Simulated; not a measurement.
# Ga4P4CO: the cost of one run

Program: an electronic-structure code. Level of theory: DFT PBE+D3(BJ), scalar-relativistic, plane waves, PAW. These are calculated values, not measurements.

9 further runs of the same task are left out: 1 that didn't finish, 8 set aside as unsound or not needed. Runs told in other sessions of the task aren't counted.

### Step 1. The system as given

The structure is triclinic, space group P1 (No. 1). Conventional cell: a = 7.762 Å, b = 7.762 Å, c = 18.397 Å, α = 90.00°, β = 90.00°, γ = 120.00°. Ga (site symmetry 1) is surrounded by 3 P at 2.28 Å. Ga (site symmetry 1) is surrounded by 1 C at 2.03 Å and 3 P at 2.28 Å. P (site symmetry 1) has 3 Ga at 2.28 Å in its first shell of neighbours. Only part of the 10 independent sites is listed.

As a file:

```xyz
10
Lattice="7.7624 0.0000 0.0000 -3.8812 6.7224 0.0000 0.0000 0.0000 18.3968" Properties=species:S:1:pos:R:3 pbc="T T T"
Ga    0.0000    2.2408    4.3968
Ga   -1.9406    5.6020    4.3968
Ga    3.8812    2.2408    4.3968
Ga    1.9406    5.6020    4.3968
P     1.9406    1.1204    4.0000
P     0.0000    4.4816    4.0000
P     5.8218    1.1204    4.0000
P     3.8812    4.4816    4.0000
C     2.9109    5.0418    6.0868
O     2.9109    5.3421    7.2073
```

This is the geometry of the first run shown, built on a cell relaxed beforehand with the same method.

### Step 2. Plan of the line

Atoms count from 1 in the order of the input.

CO stands on one site of a rigid substrate at a fixed height and bond length while its axis is turned; the height is held at 1.69 Å.

The axes are (1) tilt of the C9-O10 axis from the surface normal: 7 values from 0 to 90 °; (2) azimuth of the C9-O10 axis from the long diagonal of the hexagonal surface cell: 12 values from 0 to 330 °, periodic.

Nothing else is relaxed. Points are written as (first, second).

### Step 3. Point (15°, 120°)

The cell repeats along c, and a dipole correction in the vacuum removes the field between the copies.

Input file input.yaml:

```yaml
crystal:
  lattice:
    - [7.7624158695, 0.0, 0.0]
    - [-3.8812079347, 6.7224493377, 0.0]
    - [0.0, 0.0, 18.3968054313]
  atoms:
    - { symbol: Ga, position: [0.1666666667, 0.3333333333, 0.2389983113] }
    - { symbol: Ga, position: [0.1666666667, 0.8333333333, 0.2389983113] }
    - { symbol: Ga, position: [0.6666666667, 0.3333333333, 0.2389983113] }
    - { symbol: Ga, position: [0.6666666667, 0.8333333333, 0.2389983113] }
    - { symbol: P, position: [0.3333333333, 0.1666666667, 0.2174290539] }
    - { symbol: P, position: [0.3333333333, 0.6666666667, 0.2174290539] }
    - { symbol: P, position: [0.8333333333, 0.1666666667, 0.2174290539] }
    - { symbol: P, position: [0.8333333333, 0.6666666667, 0.2174290539] }
    - { symbol: C, position: [0.75, 0.75, 0.3308620866] }
    - { symbol: O, position: [0.7723304094, 0.7946608189, 0.3917679848] }
basis:
  ecutwfc: 420
kpoints:
  mp_grid: { grid: [6, 6, 1] }
hamiltonian:
  xc: pbe
  pseudopotentials: { kind: paw, paw: { folder: soft_1 } }
  dispersion: d3bj
scf:
  occupations: { method: gaussian, width: 0.05 }
output:
  forces: true
  eigenvalues: true
efield:
  axis: 3
  dipole_correction: true
  ramp_width: 0.04
```

Started as:

```console
dft run input.yaml --threads 1 --pin off --max-ram 3072MiB --backend cpu --events-out ev --progress --plain --runs-dir out
```

**Question.** How long does this run take on 1 thread of Arm Neoverse V2, shared host, and how much memory does it need?

About 2 min, with a peak of 1.2 GiB.
